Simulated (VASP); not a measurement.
# FeO: magnetic anisotropy

FeO, I4/mmm (no. 139), 2 atoms in the cell. PBE, DFT+U, spin-orbit coupling, magnetic anisotropy; PAW potentials Fe, O (PBE set).

Method: fixed density (force theorem); Directions run: 4; U: 3 eV on Fe d; LDAUTYPE: 2.

## Input

INCAR.step1:
```
SYSTEM = FeO
  ALGO = Normal
  EDIFF = 1E-8
  ENCUT = 450
  GGA = PE
  GGA_COMPAT = .False.
  ISMEAR = 0
  ISPIN = 2
  ISYM = 2
  LASPH = .True.
  LCHARG = .True.
  LDAU = .True.
  LDAUJ = 0 0
  LDAUL = 2 -1
  LDAUPRINT = 1
  LDAUTYPE = 2
  LDAUU = 3 0
  LMAXMIX = 4
  LORBIT = 11
  LREAL = .False.
  LWAVE = .False.
  MAGMOM = 4 0
  NBANDS = 15
  NELM = 200
  PREC = Accurate
  SIGMA = 0.05
```

INCAR.step2, as INCAR.step1 but for:
```
- ISPIN = 2
- LCHARG = .True.
- MAGMOM = 4 0
- NBANDS = 15
+ ICHARG = 11
+ LCHARG = .False.
+ LORBMOM = .True.
+ LSORBIT = .True.
+ MAGMOM = 0 0 4 0 0 0
+ NBANDS = 30
+ SAXIS = 0 0 1
```

INCAR.step3, as INCAR.step2 but for:
```
- SAXIS = 0 0 1
+ SAXIS = 0.5 0 0.866
```

INCAR.step4 to INCAR.step5 change the same tag again: SAXIS = 0.866 0 0.5, 1 0 0.

KPOINTS:
```
k-points
0
Gamma
  10 10 10
```

POSCAR:
```
FeO
1.0
   -1.6021034130      1.6021034130      2.0833922500
    1.6021034130     -1.6021034130      2.0833922500
    1.6021034130      1.6021034130     -2.0833922500
Fe O
1 1
Direct
    0.0000000000      0.0000000000      0.0000000000
    0.5000000000      0.5000000000      0.0000000000
```

Commands (each step's output is kept before the next begins):
```
cat potpaw_PBE.64/Fe/POTCAR potpaw_PBE.64/O/POTCAR > POTCAR
cp INCAR.step1 INCAR
mpirun -np 4 vasp_std > vasp.out
cp INCAR.step2 INCAR
mpirun -np 4 vasp_ncl > vasp.out
cp INCAR.step3 INCAR
mpirun -np 4 vasp_ncl > vasp.out
cp INCAR.step4 INCAR
mpirun -np 4 vasp_ncl > vasp.out
cp INCAR.step5 INCAR
mpirun -np 4 vasp_ncl > vasp.out
```

## Result

- Largest energy difference between the axes (meV per magnetic atom): 0.03
- Spin moment (muB per cell): 4.00

Energy by direction of the moments:

| Axis (Cartesian) | Energy (meV per magnetic atom) | Orbital moments (muB) |
|---|---|---|
| 0.00 0.00 1.00 | 0.000 | 0.064 0.003 |
| 0.50 0.00 0.87 | 0.004 | 0.064 0.002 |
| 0.87 0.00 0.50 | 0.019 | 0.064 0.001 |
| 1.00 0.00 0.00 | 0.029 | 0.063 0.000 |

DFT+U with 3 eV on Fe d.

Limits: The mesh and smearing weren't varied, so small differences aren't settled; the dipole interaction of the moments (shape anisotropy) isn't included; these are results with U (3 eV on Fe d).

VASP 6.6.1 took 353 s on 4 cores (Intel Xeon Platinum 8488C (Sapphire Rapids)), a shared host.
